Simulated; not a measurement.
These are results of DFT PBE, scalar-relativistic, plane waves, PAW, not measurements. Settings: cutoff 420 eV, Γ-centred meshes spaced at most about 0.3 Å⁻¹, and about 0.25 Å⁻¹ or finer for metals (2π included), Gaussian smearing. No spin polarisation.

Temperature and zero-point effects are left out.

Two forms of Nb5O were relaxed alike.

A.

```
CELL_PARAMETERS angstrom
0.00000 3.80443 3.80443
3.80443 0.00000 3.80443
3.80443 3.80443 0.00000
ATOMIC_POSITIONS crystal
Nb 0.75000 0.75000 0.75000
Nb 0.37770 0.86691 0.37770
Nb 0.37770 0.37770 0.86691
Nb 0.86691 0.37770 0.37770
Nb 0.37770 0.37770 0.37770
O 0.00000 0.00000 0.00000
```

B.

```
CELL_PARAMETERS angstrom
4.69724 0.00000 0.00000
-2.34862 4.06793 0.00000
0.00000 0.00000 5.31371
ATOMIC_POSITIONS crystal
Nb 0.33333 0.66667 0.25738
Nb 0.33333 0.66667 0.74262
Nb 0.66667 0.33333 0.74262
Nb 0.66667 0.33333 0.25738
Nb 0.00000 0.00000 0.50000
O 0.00000 0.00000 0.00000
```

Question: Which is lower in energy, and by how much?

Answer: B is lower, by 0.37 eV/atom. A has space group F-43m (No. 216), 18.4 Å³/atom and no gap on its mesh; B has space group P6/mmm (No. 191), 16.9 Å³/atom and no gap. Counting Nb atoms around O (those within 1.25 times the shortest such distance or 1.15 times the sum of covalent radii; a plus sign parts nearer from farther groups; the shortest distance is added where it is long for a bond), A has O 16 from 3.2 Å and B has O 2+12. The denser one is the lower, and pressure would at first widen the difference. Even the lower one lies +0.42 eV/atom against the reference forms of the elements (uncorrected), so neither is stable at this level. In A, Nb on a site of symmetry -43m has 12 Nb at 3.15 Å and 4 O at 3.29 Å; around Nb on a site of symmetry 3m lie 6 Nb at 2.63–2.75 Å, 3 Nb at 3.15 Å and 3 O at 3.16 Å; O has 16 Nb at 3.16–3.29 Å. In B, Nb on a site of symmetry 3m is surrounded by 5 Nb at 2.58–2.74 Å, 3 Nb at 3.00 Å and 3 O at 3.04 Å; Nb on a site of symmetry 6/mmm is surrounded by 2 O at 2.66 Å and 12 Nb at 3.00 Å; O is surrounded by 2 Nb at 2.66 Å and 12 Nb at 3.04 Å. Both come from invented guesses. The lowest form computed isn't among them: it has space group P-6m2 (No. 187), 16.3 Å³/atom and lies 0.82 eV/atom below the best shown.

A magnetic state wasn't ruled out in cells without spin, among them F-43m, P6/mmm. Cells relaxed within their symmetry can be saddle points. Some types were kept out of the candidates beforehand, so the set may lack a known form.
